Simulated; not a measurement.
# Fe (Fe (110), 6 layers): a single-point run

Wanted: a converged single-point run for Fe (Fe (110), 6 layers), and a check of what comes out. The structure is shown as the input types it.

Program: an electronic-structure code. Level of theory: DFT, PBE, PAW with the program's default frozen-core files, scalar-relativistic. These are calculated values, not measurements.

### Step 1. The structure to begin with

The structure is orthorhombic, space group Cmme (No. 67). The conventional cell has a = 2.831 Å, b = 4.004 Å, c = 26.010 Å, α = 90.00°, β = 90.00°, γ = 90.00°. Fe (site symmetry mm2) is surrounded by 6 Fe at 2.45 Å. Fe (site symmetry mm2) is surrounded by 8 Fe at 2.45 to 2.46 Å. Fe (site symmetry mm2) is surrounded by 8 Fe at 2.44 to 2.46 Å.

Structure file:

```
Fe
1.0
     2.45202    0.00000    0.00000
    -0.81734    2.31179    0.00000
     0.00000    0.00000   26.01030
Fe
6
Direct
  0.25000 0.25000 0.30792
  0.75000 0.75000 0.38456
  0.25000 0.25000 0.46179
  0.75000 0.75000 0.53821
  0.25000 0.25000 0.61544
  0.75000 0.75000 0.69208
```

### Step 2. The calculation

input.yaml reads:

```yaml
crystal:
  lattice:
    - [2.4520238885, 0.0, 0.0]
    - [-0.8173412962, 2.3117902923, 0.0]
    - [0.0, 0.0, 26.0103]
  atoms:
    - { symbol: Fe, position: [0.25, 0.25, 0.3079195645], spin: 2.5 }
    - { symbol: Fe, position: [0.75, 0.75, 0.384562883], spin: 2.5 }
    - { symbol: Fe, position: [0.25, 0.25, 0.4617939453], spin: 2.5 }
    - { symbol: Fe, position: [0.75, 0.75, 0.5382061838], spin: 2.5 }
    - { symbol: Fe, position: [0.25, 0.25, 0.615437108], spin: 2.5 }
    - { symbol: Fe, position: [0.75, 0.75, 0.6920803155], spin: 2.5 }
magnetization:
  spin_polarized: true
kpoints:
  mp_grid: { grid: [17, 17, 1] }
scf:
  occupations: { method: fermi_dirac, width: 0.1 }
  convergence: { dr2_threshold: 1.0e-14 }
  max_iter: 75
hamiltonian:
  xc: pbe
  pseudopotentials: { kind: paw }
output:
  forces: true
  stress: true
  eigenvalues: true
efield:
  axis: 3
  amplitude: 0.2
  dipole_correction: true
```

On the command line:

```
> dft run input.yaml --threads 3 --pin off --max-ram 9216MiB --backend cpu --events-out ev --progress --plain --runs-dir out
```

Q: Will this input give a usable result? If not, why, and what should change?

The run converged and reported no error. Convergence says nothing about whether the input makes sense.

In the input, scf.convergence.dr2_threshold is 1.0e-14. The risk: threshold needlessly tight. Once met, so tight a threshold does no harm; it costs cycles.

The test: delete scf.convergence.dr2_threshold (the default then holds).

Of two timed runs behind this (inputs of 6 atoms), the shorter needed 75 s of wall time and the longer 97 s, on 3 threads of Intel Xeon 6975P-C (Granite Rapids). The hosts were shared, and the program was a development build.
